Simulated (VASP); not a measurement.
# CsI (CsI, caesium chloride type, a = 4.613 A) (Pm-3m) in VASP: single point with PBEsol

Aim: the single point of CsI (CsI, caesium chloride type, a = 4.613 A) with PBEsol.

All numbers are computed with VASP 6.6.1; they aren't measurements. Logs are shortened: lines on timing, memory, paths and dates and some standing lists are left out, and cuts for length are marked.

### 1 The cell of the first run

Symmetry: Pm-3m, No. 221, cubic system. Conventional cell: a = 4.613 Å, b = 4.613 Å, c = 4.613 Å, α = 90.00°, β = 90.00°, γ = 90.00°. Cs (site symmetry m-3m) has 8 I at 3.99 Å and 6 Cs at 4.61 Å within 5.2 Å. I (site symmetry m-3m) has 8 Cs at 3.99 Å and 6 I at 4.61 Å within 5.2 Å.

### 2 Single point, PBEsol

Input file INCAR:

```
SYSTEM = CsI
ALGO = Normal ; EDIFF = 1E-7
ENCUT = 520 ; GGA = PS
ISIF = 2 ; ISMEAR = 0
LASPH = .True. ; LCHARG = .False.
LREAL = .False. ; LWAVE = .False.
NBANDS = 15 ; NELM = 60
PREC = Accurate ; SIGMA = 0.01
```

Input file KPOINTS:

```
k-points
0
Gamma
  6 6 6
  0 0 0
```

Input file POSCAR:

```
CsI
1.0
    4.6130000000      0.0000000000      0.0000000000
    0.0000000000      4.6130000000      0.0000000000
    0.0000000000      0.0000000000      4.6130000000
Cs I
1 1
Direct
    0.0000000000      0.0000000000      0.0000000000
    0.5000000000      0.5000000000      0.5000000000
```

Potentials or basis: VASP PAW PBE potentials, release 64 (Cs_sv, I).

Run with:

```
$ cat potpaw_PBE.64/Cs_sv/POTCAR potpaw_PBE.64/I/POTCAR > POTCAR
$ mpirun -np 1 vasp_std > vasp.out
```

OUTCAR:

```text
SYSTEM = CsI
   EDIFF = 1E-7
   ENCUT = 520
   GGA = PS
   ISIF = 2
   ISMEAR = 0
   LASPH = .True.
   LREAL = .False.
   NELM = 60
   PREC = Accurate

 ion  position               nearest neighbor table
   1  0.000  0.000  0.000-
   2  0.500  0.500  0.500-

  LATTYP: Found a simple cubic cell.
 ALAT       =     4.6130000000

  Lattice vectors:

 A1 = (   4.6130000000,   0.0000000000,   0.0000000000)
 A2 = (   0.0000000000,   4.6130000000,   0.0000000000)
 A3 = (   0.0000000000,   0.0000000000,   4.6130000000)

Analysis of symmetry for initial positions (statically):
=====================================================================
 Subroutine PRICEL returns:
 Original cell was already a primitive cell.

 Routine SETGRP: Setting up the symmetry group for a
 simple cubic supercell.

 Subroutine GETGRP returns: Found 48 space group operations
 (whereof 48 operations were pure point group operations)
 out of a pool of 48 trial point group operations.

The static configuration has the point symmetry O_h .

Analysis of symmetry for dynamics (positions and initial velocities):
=====================================================================
 Subroutine PRICEL returns:
 Original cell was already a primitive cell.

 Routine SETGRP: Setting up the symmetry group for a
 simple cubic supercell.

 Subroutine GETGRP returns: Found 48 space group operations
 (whereof 48 operations were pure point group operations)
 out of a pool of 48 trial point group operations.

The dynamic configuration has the point symmetry O_h .

 Subroutine INISYM returns: Found 48 space group operations
 (whereof 48 operations are pure point group operations),
 and found     1 'primitive' translations

----------------------------------------------------------------------------------------

                                     Primitive cell

  volume of cell :      98.1636

  direct lattice vectors                    reciprocal lattice vectors
     4.613000000  0.000000000  0.000000000     0.216778669  0.000000000  0.000000000
     0.000000000  4.613000000  0.000000000     0.000000000  0.216778669  0.000000000
     0.000000000  0.000000000  4.613000000     0.000000000  0.000000000  0.216778669

  length of vectors
     4.613000000  4.613000000  4.613000000     0.216778669  0.216778669  0.216778669

  position of ions in fractional coordinates (direct lattice)
     0.000000000  0.000000000  0.000000000
     0.500000000  0.500000000  0.500000000

  ion indices of the primitive-cell ions
   primitive index   ion index
                 1           1
                 2           2

----------------------------------------------------------------------------------------

 KPOINTS: k-points

Automatic generation of k-mesh.
 Grid dimensions read from file:
 generate k-points for:    6    6    6

 Generating k-lattice:

  Cartesian coordinates                     Fractional coordinates (reciprocal lattice)
     0.036129778  0.000000000  0.000000000     0.166666667  0.000000000  0.000000000
     0.000000000  0.036129778  0.000000000     0.000000000  0.166666667  0.000000000
     0.000000000  0.000000000  0.036129778     0.000000000  0.000000000  0.166666667

  Length of vectors
     0.036129778  0.036129778  0.036129778

  Shift w.r.t. Gamma in fractional coordinates (k-lattice)
     0.000000000  0.000000000  0.000000000

 Subroutine IBZKPT returns following result:
 ===========================================

 Found     20 irreducible k-points:

 Following reciprocal coordinates:
            Coordinates               Weight
  0.000000  0.000000  0.000000      1.000000
  0.166667  0.000000  0.000000      6.000000
  0.333333  0.000000  0.000000      6.000000
  0.500000  0.000000  0.000000      3.000000
  0.166667  0.166667  0.000000     12.000000
  0.333333  0.166667  0.000000     24.000000
[... 12 lines left out ...]
  0.500000  0.500000  0.333333      6.000000
  0.500000  0.500000  0.500000      1.000000
   k-points           NKPTS =     20   k-points in BZ     NKDIM =     20   number of bands    NBANDS=     15
   number of dos      NEDOS =    301   number of ions     NIONS =      2
   total plane-waves  NPLWV =  46656
   dimension x,y,z NGX =    36 NGY =   36 NGZ =   36
   dimension x,y,z NGXF=    72 NGYF=   72 NGZF=   72
   ions per type =               1   1
   NGX,Y,Z   is equivalent  to a cutoff of  12.97, 12.97, 12.97 a.u.
   NGXF,Y,Z  is equivalent  to a cutoff of  25.95, 25.95, 25.95 a.u.
 SYSTEM =  CsI
   PREC   = accura    normal or accurate (medium, high low for compatibility)
   ISTART =      0    job   : 0-new  1-cont  2-samecut
   ICHARG =      2    charge: 1-file 2-atom 10-const
   ISPIN  =      1    spin polarized calculation?
   LNONCOLLINEAR =      F non collinear calculations
   LSORBIT =      F    spin-orbit coupling
   LASPH  =      T    aspherical Exc in radial PAW
   ENCUT  =  520.0 eV  38.22 Ry    6.18 a.u.   8.58  8.58  8.58*2*pi/ulx,y,z
   NELM   =     60;   NELMIN=  2; NELMDL= -5     # of ELM steps
   EDIFF  = 0.1E-06   stopping-criterion for ELM
   LREAL  =      F    real-space projection
   EDIFFG = 0.1E-05   stopping-criterion for IOM
   NSW    =      0    number of steps for IOM
   IBRION =     -1    ionic relax: 0-MD 1-quasi-New 2-CG
   NFREE  =      0    steps in history (QN), initial steepest desc. (CG)
   ISIF   =      2    stress and relaxation
   ISYM   =      2    0-nonsym 1-usesym 2-fastsym
   POTIM  = 0.5000    time-step for ionic-motion
   TEBEG  =    0.0;   TEEND  =   0.0 temperature during run
   PSTRESS=    0.0 pullay stress
   NELECT =      16.0000    total number of electrons
   NUPDOWN=      -1.0000    fix difference up-down
   EMIN   =  10.00;   EMAX   =-10.00  energy-range for DOS
   EFERMI =   0.00;   METHOD = LEGACY
   ISMEAR =     0;   SIGMA  =   0.01  broadening in eV -4-tet -1-fermi 0-gaus
   EFERMI_NEDOS =   21; number of points for ismear=-14 and -15
   IALGO  =     38    algorithm
   IMIX   =      4    mixing-type and parameters
     AMIX     =   0.40;   BMIX     =  1.00
     AMIX_MAG =   1.60;   BMIX_MAG =  1.00
  volume/ion in A,a.u.               =      49.08       331.22
  Fermi-wavevector in a.u.,A,eV,Ry     =   0.894262  1.689910 10.880637  0.799704
  Thomas-Fermi vector in A             =   2.016444
   LORBIT       =      0    0 simple, 1 ext, 2 COOP (PROOUT), +10 PAW based schemes
   GGA     = PS    functional components
   LHFCALC =     F    Hartree Fock is set to
   AEXX    =    0.0000 exact exchange contribution
   IVDW    =     0    specifies the selected vdW correction
   LEPSILON=     F    determine dielectric tensor
   LRPA    =     F    only Hartree local field effects (RPA)
 non-spin polarized calculation
 Gauss-broadening in eV      SIGMA  =   0.01
  energy-cutoff  :      520.00
  volume of cell :       98.16
 maximum number of plane-waves:      2680
 NGX is ok and might be reduce to    36
   NGX = 17   NGY = 17   NGZ = 17

 number of electron      16.0000002 magnetization

 Free energy of the ion-electron system (eV)
  ---------------------------------------------------
  ext. energy  EPLUGINS =         0.00000000
  ---------------------------------------------------
  free energy    TOTEN  =        -5.76016756 eV

  energy without entropy =       -5.76016756  energy(sigma->0) =       -5.76016756

 E-fermi :   0.6297     XC(G=0):  -7.8206

 val. band max:        0.5233550821   @ k =   0.5000   0.5000   0.0000
 cond. band min:       4.1353766513   @ k =   0.0000   0.0000   0.0000
 fundamental gap:      3.6120215692
 Fermi energy:         0.6296888605

 k-point     1 :       0.0000    0.0000    0.0000
  band No.  band energies     occupation
      1     -19.8749      2.00000
      2     -10.1254      2.00000
      3      -6.5609      2.00000
      4      -6.5609      2.00000
      5      -6.5609      2.00000
      6       0.4283      2.00000
      7       0.4283      2.00000
      8       0.4283      2.00000
      9       4.1354      0.00000
     10       4.6512      0.00000
     11       4.6512      0.00000
     12       8.2035      0.00000
     13       8.2035      0.00000
     14       8.2035      0.00000
     15      10.5921      0.00000

 k-point     2 :       0.1667    0.0000    0.0000
  band No.  band energies     occupation
      1     -19.8695      2.00000
      2     -10.1259      2.00000
      3      -6.6013      2.00000
      4      -6.5466      2.00000
      5      -6.5466      2.00000
      6      -0.0331      2.00000
      7       0.3949      2.00000
      8       0.3949      2.00000
      9       4.7137      0.00000
     10       4.8148      0.00000
     11       5.2309      0.00000
     12       8.1150      0.00000
     13       8.1150      0.00000
     14       8.3257      0.00000
     15       9.4103      0.00000

 k-point     3 :       0.3333    0.0000    0.0000
  band No.  band energies     occupation
      1     -19.8586      2.00000
      2     -10.1288      2.00000
      3      -6.6714      2.00000
      4      -6.5175      2.00000
      5      -6.5175      2.00000
      6      -0.7219      2.00000
      7       0.3257      2.00000
      8       0.3257      2.00000
      9       5.2649      0.00000
     10       5.8722      0.00000
     11       6.4709      0.00000
     12       7.9753      0.00000
     13       8.1263      0.00000
     14       8.1263      0.00000
     15       8.6291      0.00000

 k-point     4 :       0.5000    0.0000    0.0000
  band No.  band energies     occupation
      1     -19.8531      2.00000
      2     -10.1313      2.00000
      3      -6.7011      2.00000
      4      -6.5027      2.00000
      5      -6.5027      2.00000
      6      -1.0049      2.00000
      7       0.2900      2.00000
      8       0.2900      2.00000
      9       5.6523      0.00000
     10       6.7344      0.00000
     11       7.0304      0.00000
     12       7.2447      0.00000
     13       8.2911      0.00000
     14       8.2911      0.00000
     15       8.8321      0.00000
[... 235 lines left out ...]
 k-point    18 :       0.5000    0.3333    0.3333
  band No.  band energies     occupation
      1     -19.8241      2.00000
      2      -9.9252      2.00000
      3      -6.8293      2.00000
      4      -6.7559      2.00000
      5      -6.7273      2.00000
      6      -0.5982      2.00000
      7      -0.5228      2.00000
      8      -0.2995      2.00000
      9       6.1736      0.00000
     10       6.5948      0.00000
     11       6.8344      0.00000
     12       7.9529      0.00000
     13       8.3331      0.00000
     14       8.3739      0.00000
     15      10.1904      0.00000

 k-point    19 :       0.5000    0.5000    0.3333
  band No.  band energies     occupation
      1     -19.8193      2.00000
      2      -9.8955      2.00000
      3      -6.8247      2.00000
      4      -6.8247      2.00000
      5      -6.7190      2.00000
      6      -0.6395      2.00000
      7      -0.6395      2.00000
      8      -0.4841      2.00000
      9       6.4435      0.00000
     10       7.0575      0.00000
     11       7.0575      0.00000
     12       7.4538      0.00000
     13       8.8215      0.00000
     14       8.8215      0.00000
     15      10.1781      0.00000

 k-point    20 :       0.5000    0.5000    0.5000
  band No.  band energies     occupation
      1     -19.8146      2.00000
      2      -9.8709      2.00000
      3      -6.7983      2.00000
      4      -6.7983      2.00000
      5      -6.7983      2.00000
      6      -0.7398      2.00000
      7      -0.7398      2.00000
      8      -0.7398      2.00000
      9       7.4857      0.00000
     10       7.4857      0.00000
     11       7.4857      0.00000
     12       8.1987      0.00000
     13       8.1987      0.00000
     14       8.1987      0.00000
     15      10.2121      0.00000

------------------------ aborting loop because EDIFF is reached ----------------------------------------

  FORCE on cell =-STRESS in cart. coord.  units (eV):
  Direction    XX          YY          ZZ          XY          YZ          ZX
  --------------------------------------------------------------------------------------
  -------------------------------------------------------------------------------------
  Total       -0.4349042     -0.4349042     -0.4349042     -0.0000000      0.0000000     -0.0000000
  in kB       -7.0982906     -7.0982906     -7.0982906     -0.0000000      0.0000000     -0.0000000
  external PRESSURE =      -7.0982906 kB  Pullay stress =       0.0000000 kB

 VOLUME and BASIS-vectors are now :
 -----------------------------------------------------------------------------
  energy-cutoff  :      520.00
  volume of cell :       98.16
      direct lattice vectors                 reciprocal lattice vectors
     4.613000000  0.000000000  0.000000000     0.216778669  0.000000000  0.000000000
     0.000000000  4.613000000  0.000000000     0.000000000  0.216778669  0.000000000
     0.000000000  0.000000000  4.613000000     0.000000000  0.000000000  0.216778669

 POSITION                                       TOTAL-FORCE (eV/Angst)
 -----------------------------------------------------------------------------------
      0.00000      0.00000      0.00000         0.000000      0.000000      0.000000
      2.30650      2.30650      2.30650         0.000000      0.000000      0.000000
 -----------------------------------------------------------------------------------
    total drift:                               -0.000000      0.000000      0.000000

  FREE ENERGIE OF THE ION-ELECTRON SYSTEM (eV)
  ---------------------------------------------------
  free  energy   TOTEN  =        -5.7601675602 eV

  energy  without entropy=       -5.7601675602  energy(sigma->0) =       -5.76016756
```

It took 13 s on 1 thread of Intel Xeon Platinum 8559C (Emerald Rapids), shared host; peak memory 0.21 GiB.

What came out:

```
Free energy            : -5.7602 eV
Pressure               : -0.7 GPa
Band gap on the k mesh : 3.61 eV (least direct gap 3.71 eV)
```

Caveat: the PAW data sets were made with another functional, which shifts forces and pressure a little; spin-orbit coupling is left out, which moves the levels of the heavy elements. A k mesh can miss the band edges.
